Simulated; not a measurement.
NaScSe2 as one 4-atom ordering (R-3m) on the rocksalt lattice, relaxed with r2SCAN. It is trigonal, R-3m (No. 166); a = 3.927 Å, c = 20.638 Å in the conventional setting, 22.96 Å³ an atom. Na has 6 Se at 2.98 Å; Sc has 6 Se at 2.72 Å; Se has 3 Sc at 2.72 Å and 3 Na at 2.98 Å.

The axes x, y and z are those of this cell:
```xyz
4
Lattice="1.9633 1.1335 6.8793 -1.9633 1.1335 6.8793 0.0000 -2.2671 6.8793" Properties=species:S:1:pos:R:3 pbc="T T T"
Na    1.9633    1.1335    6.8793
Sc    0.0000    0.0000   10.3190
Se    0.0000    0.0000    4.9506
Se    0.0000    0.0000   15.6874
```

Unstrained: With PBE the valence top lies at Γ and the conduction bottom at F, 1.277 eV higher; the smallest vertical gap, at Γ, is 1.935 eV. With r2SCAN the valence top lies at Γ and the conduction bottom at F, 1.652 eV higher; the smallest vertical gap, at Γ, is 2.307 eV. Meshes: PBE 8×8×8, r2SCAN 8×8×8. Strains are changes of length per length. After each strain the atoms were relaxed again with r2SCAN within the symmetry that the strain leaves, so tilts or polar shifts that break it weren't tested; points keep the names that they have in the unstrained zone. These are computed values for a spin-unpolarised cell that may be hypothetical; none is a measurement.

**Question.** Apply uniaxial -2.5 % along z, other directions held. How far does the gap move, against the unstrained cell?

**Answer.** PBE: the gap goes from 1.277 to 1.290 eV (+0.013 eV); with r2SCAN the top three valence levels at Γ, grouped 2+1 from the top over 403 meV, become 2+1 over 245 meV. r2SCAN: the gap goes from 1.652 to 1.667 eV (+0.015 eV). The r2SCAN energy rises by 3.4 meV an atom.

**Question.** Estimate what isotropic -2.5 % on every length does to the gap.

**Answer.** PBE: the gap goes from 1.277 to 1.083 eV (-0.194 eV); with r2SCAN the top three valence levels at Γ, grouped 2+1 from the top over 403 meV, become 2+1 over 478 meV. r2SCAN: the gap goes from 1.652 to 1.459 eV (-0.193 eV). The r2SCAN energy rises by 21.1 meV an atom.

**Question.** Apply isotropic +1.5 % on every length. How far does the gap move, against the unstrained cell?

**Answer.** PBE: the gap goes from 1.277 to 1.375 eV (+0.098 eV); with r2SCAN the top three valence levels at Γ, grouped 2+1 from the top over 403 meV, become 2+1 over 359 meV. r2SCAN: the gap goes from 1.652 to 1.749 eV (+0.097 eV). The r2SCAN energy rises by 6.7 meV an atom.

**Question.** Apply uniaxial +3.0 % along x, other directions held. How far does the gap move, against the unstrained cell?

**Answer.** PBE: the gap goes from 1.277 to 1.306 eV (+0.029 eV); with r2SCAN the top three valence levels at Γ, grouped 2+1 from the top over 403 meV, become 1+1+1 over 359 meV. r2SCAN: the gap goes from 1.652 to 1.677 eV (+0.025 eV). The r2SCAN energy rises by 6.4 meV an atom.

Spin-orbit coupling is left out.

The splittings at Γ are without spin-orbit coupling, which regroups them where it is of like size or larger.

Wall time of the runs with 4 atoms in the input: PBE single point (5 runs), 10 to 31 s each; r2SCAN single point (5 runs), 23 to 62 s each. They ran on 2 threads of Arm Neoverse N1. Launch command: `dft run input.yaml --threads 2 --pin off --max-ram 2211MiB --backend cpu --events-out ev --progress --plain --runs-dir out`. This isn't a like-for-like benchmark. The hosts were shared with other jobs. The program was a development build.
